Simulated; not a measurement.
# Ni: the cost of one run

Computed with an electronic-structure code (DFT PBEsol with spin–orbit coupling, plane waves, PAW, unless a step's input says otherwise).

## Step 1: The starting structure

It takes space group Fm-3m (No. 225, cubic). Conventional cell: a = 3.520 Å, b = 3.520 Å, c = 3.520 Å, α = 90.00°, β = 90.00°, γ = 90.00°. Around Ni (site symmetry m-3m) lie 12 Ni at 2.49 Å.

Coordinates:

```
Ni
1.0
     0.00000    1.76000    1.76000
     1.76000    0.00000    1.76000
     1.76000    1.76000    0.00000
Ni
1
Direct
  0.00000 0.00000 0.00000
```

The cell is the measured one, not relaxed. At PBEsol, without spin–orbit coupling, an earlier run found -10.35 GPa for this cell of 10.904 Å³/atom (16×16×16 mesh), metallic, moments in the atoms' spheres Ni 0.64 μB. The cell is stretched at this level.

## Step 2: Spin-orbit coupling, moments along [0, 0, 1]

The input, input.yaml:

```yaml
crystal:
  lattice:
    - [0.0, 1.7600025826, 1.7600025826]
    - [1.7600025826, 0.0, 1.7600025826]
    - [1.7600025826, 1.7600025826, 0.0]
  atoms:
    - { symbol: Ni, position: [0.0, 0.0, 0.0], spin: 0.7, spin_axis: [0.0, 0.0, 1.0] }
basis:
  ecutwfc: 420
  ecutrho_ratio: 4
kpoints:
  mp_grid: { grid: [16, 16, 16] }
hamiltonian:
  xc: pbesol
scf:
  occupations: { method: gaussian, width: 0.05 }
  lower_state_search: "off"
  convergence: { dr2_threshold: 1.0e-09 }
output:
  forces: true
  stress: true
  eigenvalues: true
  populations: true
magnetization:
  noncollinear: true
  spin_orbit: true
checkpoint:
  read: start.run
  write: ck
  compress: false
  write_wavefunctions: false
  write_every: 100000
```

It reads its starting density from start.run, saved by an earlier run on this cell.

Launch:

```sh
> dft run input.yaml --threads 4 --pin off --max-ram 9216MiB --backend cpu --events-out ev --progress --plain --runs-dir out
```

What time and memory should one allow on 4 threads of AMD EPYC 9R45 (Zen 5), shared host?

About 3.8 s, with a peak of 0.62 GiB.
